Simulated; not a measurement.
All numbers below come from DFT PBE, scalar-relativistic, plane waves, PAW. Settings: cutoff 420 eV, Γ-centred meshes spaced at most about 0.3 Å⁻¹, and about 0.25 Å⁻¹ or finer for metals (2π included), Gaussian smearing. No spin polarisation.

Temperature and zero-point effects are left out.

Compare these two cells of Zr₃TiB₄, each relaxed at this level.

1.

```cif
data_structure
_symmetry_space_group_name_H-M 'Pm'
_symmetry_Int_Tables_number 6
_cell_length_a 4.9583
_cell_length_b 3.2037
_cell_length_c 6.4931
_cell_angle_alpha 90.000
_cell_angle_beta 91.096
_cell_angle_gamma 90.000
_cell_volume 103.12
loop_
_atom_site_label
_atom_site_type_symbol
_atom_site_symmetry_multiplicity
_atom_site_Wyckoff_symbol
_atom_site_fract_x
_atom_site_fract_y
_atom_site_fract_z
_atom_site_occupancy
Zr1 Zr 1 b 0.87634 0.50000 0.17075 1
Zr2 Zr 1 b 0.63150 0.50000 0.68162 1
Zr3 Zr 1 a 0.37567 0.00000 0.32496 1
Ti1 Ti 1 a 0.13526 0.00000 0.81627 1
B1 B 1 a 0.57029 0.00000 0.97121 1
B2 B 1 b 0.39700 0.50000 0.02265 1
B3 B 1 b 0.09583 0.50000 0.53505 1
B4 B 1 a 0.91811 0.00000 0.47749 1
```

2.

```cif
data_structure
_symmetry_space_group_name_H-M 'P-6m2'
_symmetry_Int_Tables_number 187
_cell_length_a 3.1627
_cell_length_b 3.1627
_cell_length_c 12.0604
_cell_angle_alpha 90.000
_cell_angle_beta 90.000
_cell_angle_gamma 120.000
_cell_volume 104.47
loop_
_atom_site_label
_atom_site_type_symbol
_atom_site_symmetry_multiplicity
_atom_site_Wyckoff_symbol
_atom_site_fract_x
_atom_site_fract_y
_atom_site_fract_z
_atom_site_occupancy
Zr1 Zr 1 e 0.66667 0.33333 0.00000 1
Zr2 Zr 2 i 0.66667 0.33333 0.70722 1
Ti1 Ti 1 b 0.00000 0.00000 0.50000 1
B1 B 2 g 0.00000 0.00000 0.85213 1
B2 B 2 h 0.33333 0.66667 0.85187 1
```

Question: Which form is favoured at zero pressure, and by what margin per atom?

Answer: Cell 2 is lower, by 22 meV/atom. Cell 1 has space group Pm (No. 6), 12.9 Å³/atom and no gap on its mesh; cell 2 has space group P-6m2 (No. 187), 13.1 Å³/atom and no gap. Counting B atoms around Ti and Zr (those within 1.25 times the shortest such distance or 1.15 times the sum of covalent radii, 1.27 where that leaves under three; a plus sign parts nearer from farther groups; the shortest distance is added where it exceeds 1.18 times the sum of covalent radii; a slash parts the counts of unlike sites), cell 1 has Zr 6+1/7, Ti 6 and cell 2 has Zr 6/12, Ti 8+12 from 4.2 Å. Cell 1 holds B–B chains (shortest 1.85 Å); cell 2 holds B–B nets (shortest 1.83 Å). In cell 1, Zr on its first site has 6 B at 2.54–2.58 Å, 1 B at 2.77 Å, 7 Zr at 3.10–3.38 Å and 2 Ti at 3.10 Å; Ti is surrounded by 6 B at 2.36–2.45 Å, 1 B at 2.99 Å, 6 Zr at 3.08–3.10 Å, 2 Ti at 3.20 Å and 2 Zr at 3.43–3.49 Å; around B on its first site lie 2 B at 1.85 Å, 1 Ti at 2.36 Å and 5 Zr at 2.49–2.54 Å; 5 more sites not described. In cell 2, around Zr on a site of symmetry -6m2 lie 12 B at 2.55 Å and 6 Zr at 3.16 Å; around Ti lie 6 Zr at 3.10 Å and 6 Ti at 3.16 Å; B on its first site has 3 B at 1.83 Å and 6 Zr at 2.53–2.55 Å; 2 more sites not described. Both come from invented guesses. The lowest form computed isn't among them: it has space group P-6m2 (No. 187), 13.0 Å³/atom and lies 21 meV/atom below the best shown.

For metals, differences of a few meV/atom aren't resolved. Cells relaxed within their symmetry can be saddle points. Some structure types and database cells were kept out of the candidates from the start, so a known form may be missing.
